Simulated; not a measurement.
GaF3 (Pmmm) at 2 levels of theory

One geometry, relaxed with PBE; plane waves with PAW potentials, scalar-relativistic. No spin polarisation. Gaps are the least over mesh and band path; pressure is positive in compression.

```cif
data_structure
_symmetry_space_group_name_H-M 'P 1'
_symmetry_Int_Tables_number 1
_cell_length_a 3.8185
_cell_length_b 6.3118
_cell_length_c 7.5182
_cell_angle_alpha 90.000
_cell_angle_beta 90.000
_cell_angle_gamma 90.000
_cell_volume 181.20
loop_
_atom_site_label
_atom_site_type_symbol
_atom_site_fract_x
_atom_site_fract_y
_atom_site_fract_z
_atom_site_occupancy
Ga1 Ga 0.00000 0.00000 0.24776 1
Ga2 Ga 0.00000 0.00000 0.75224 1
Ga3 Ga 0.00000 0.50000 0.00000 1
F1 F 0.50000 0.00000 0.26053 1
F2 F 0.00000 0.00000 0.00000 1
F3 F 0.00000 0.00000 0.50000 1
F4 F 0.00000 0.69720 0.20310 1
F5 F 0.00000 0.30279 0.20310 1
F6 F 0.50000 0.00000 0.73947 1
F7 F 0.00000 0.69720 0.79690 1
F8 F 0.00000 0.30279 0.79690 1
F9 F 0.50000 0.50000 0.00000 1
```

| level | cutoff (eV) | k mesh | gap (eV) | pressure (GPa) |
| --- | --- | --- | --- | --- |
| PBE | 420 | 6×4×4 | 3.92 | 0.0 |

Problem. What comes out on the same cell with PBEsol?

Solution.
| level | cutoff (eV) | k mesh | gap (eV) | pressure (GPa) |
| --- | --- | --- | --- | --- |
| PBEsol | 420 | 6×4×4 | 3.80 | -3.6 |

It was reached by relaxing an invented guess, and it needn't be the stable form of this composition.

Wall times with 12 atoms in the input, where recorded: PBE cell relaxation, 20 s; PBE single point, 49 s; PBEsol single point, 50 s. They ran on 4 threads of Arm Neoverse V1. Launch command: `dft run input.yaml --threads 4 --pin off --max-ram 8192MiB --backend cpu --events-out ev --progress --plain --runs-dir out`. Each time covers all that its run computed. The hosts were shared with other jobs. The program was a development build.
